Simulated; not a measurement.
**LuAsO4 (zircon structure)**

Method: PBE, scalar-relativistic; no spin polarisation; PAW, 420 eV, 6×6×6 k-mesh, Gaussian smearing of 0.05 eV; PAW files: the program's generated set soft_2.

```
CELL_PARAMETERS angstrom
-3.52476 3.52476 3.14484
3.52476 -3.52476 3.14484
3.52476 3.52476 -3.14484
ATOMIC_POSITIONS crystal
As 0.50000 0.50000 0.00000
As 0.25000 0.75000 0.50000
Lu 0.75000 0.25000 0.50000
Lu 0.00000 0.00000 0.00000
O 0.13848 0.32070 0.81778
O 0.61152 0.92930 0.68222
O 0.24708 0.92930 0.31778
O 0.50292 0.32070 0.18222
O 0.67930 0.86152 0.18222
O 0.07070 0.75292 0.68222
O 0.07070 0.38848 0.31778
O 0.67930 0.49708 0.81778
```

The start was a prototype's sites filled with these elements; the Crystallography Open Database holds the compound in this structure.

The cell is relaxed to zero pressure at this level.

Elastic constants come from the stress of slightly strained cells with relaxed atoms, in GPa, Voigt order xx, yy, zz, yz, xz, xy in the Cartesian frame of the vectors above.

(1) Give the elastic tensor.

Answer:

(1) 
```
227  38  91   0   0   0
 38 227  91   0   0   0
 91  91 317   0   0   0
  0   0   0  66   0   0
  0   0   0   0  66   0
  0   0   0   0   0  23
```

Problem. Is the crystal mechanically stable, and what are its polycrystalline moduli?

Solution. Stable against homogeneous strain: the smallest eigenvalue of the tensor is 23 GPa. Hill averages: K = 130 GPa, G = 60 GPa, E = 156 GPa, ν = 0.30.

The equation of state, an independent route, gives B0 = 125 GPa; its match is the Reuss value, 126 GPa, which holds for uniform pressure.

It ran for 6.4 min on 4 threads of Intel(R) Xeon(R) Gold 6455B (Sapphire Rapids) (shared host), peak memory 1.2 GiB.

No spin–orbit coupling, a notable omission for heavy elements.
